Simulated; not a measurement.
Theory: DFT PBE, scalar-relativistic, plane waves, PAW. Settings: cutoff 420 eV, Γ-centred meshes spaced at most about 0.3 Å⁻¹, and about 0.25 Å⁻¹ or finer for metals (2π included), Gaussian smearing. No spin polarisation in the final relaxations.

All energies are static (0 K, no zero-point motion).

Compare these two cells of Ta₂Ru, each relaxed at this level.

A.

```cif
data_structure
_symmetry_space_group_name_H-M 'P-3m1'
_symmetry_Int_Tables_number 164
_cell_length_a 3.0239
_cell_length_b 3.0239
_cell_length_c 6.5053
_cell_angle_alpha 90.000
_cell_angle_beta 90.000
_cell_angle_gamma 120.000
_cell_volume 51.51
loop_
_atom_site_label
_atom_site_type_symbol
_atom_site_symmetry_multiplicity
_atom_site_Wyckoff_symbol
_atom_site_fract_x
_atom_site_fract_y
_atom_site_fract_z
_atom_site_occupancy
Ta1 Ta 2 d 0.33333 0.66667 0.17784 1
Ru1 Ru 1 b 0.00000 0.00000 0.50000 1
```

B.

```cif
data_structure
_symmetry_space_group_name_H-M 'P-6m2'
_symmetry_Int_Tables_number 187
_cell_length_a 2.9187
_cell_length_b 2.9187
_cell_length_c 13.7728
_cell_angle_alpha 90.000
_cell_angle_beta 90.000
_cell_angle_gamma 120.000
_cell_volume 101.61
loop_
_atom_site_label
_atom_site_type_symbol
_atom_site_symmetry_multiplicity
_atom_site_Wyckoff_symbol
_atom_site_fract_x
_atom_site_fract_y
_atom_site_fract_z
_atom_site_occupancy
Ta1 Ta 2 h 0.33333 0.66667 0.68394 1
Ta2 Ta 1 c 0.33333 0.66667 0.00000 1
Ta3 Ta 1 f 0.66667 0.33333 0.50000 1
Ru1 Ru 2 i 0.66667 0.33333 0.84212 1
```

Problem. Which would you expect to be lower, and how large is the difference?

Solution. A is lower, by 103 meV/atom. A has Ta and Ru ordered on fcc sites, space group P-3m1 (No. 164), 17.2 Å³/atom and no gap on its mesh; B has Ta and Ru ordered on hcp sites, space group P-6m2 (No. 187), 16.9 Å³/atom and no gap. Counting all near atoms (those within 1.25 times the shortest distance at each site; a plus sign parts nearer from farther groups), A has Ta 12, Ru 6+6 and B has Ta 12, Ru 12. In A, Ta has 3 Ru at 2.73 Å and 9 Ta at 2.90–3.02 Å; Ru is surrounded by 6 Ta at 2.73 Å and 6 Ru at 3.02 Å. In B, Ta on a site of symmetry 3m has 3 Ru at 2.75 Å and 9 Ta at 2.92–3.04 Å; around Ta on a site of symmetry -6m2 lie 6 Ru at 2.75 Å and 6 Ta at 2.92 Å; Ru has 6 Ta at 2.75 Å and 6 Ru at 2.92 Å; 1 more site not described. Both come from invented guesses.

Spin–orbit coupling, which can matter for Ta, is left out. Cells relaxed within their symmetry can be saddle points.

Run times: of two of the runs behind this (PBE cell relaxation; inputs of 3 to 6 atoms), the shorter took 1.9 min of wall time and the longer 2.3 min, on one thread of Intel Xeon Platinum 8259CL (Skylake/Cascade Lake). Launch command: `dft run input.yaml --threads 1 --pin off --max-ram 2560MiB --backend cpu --events-out ev --progress --plain --runs-dir out`. The hosts were shared, and the program was a development build.
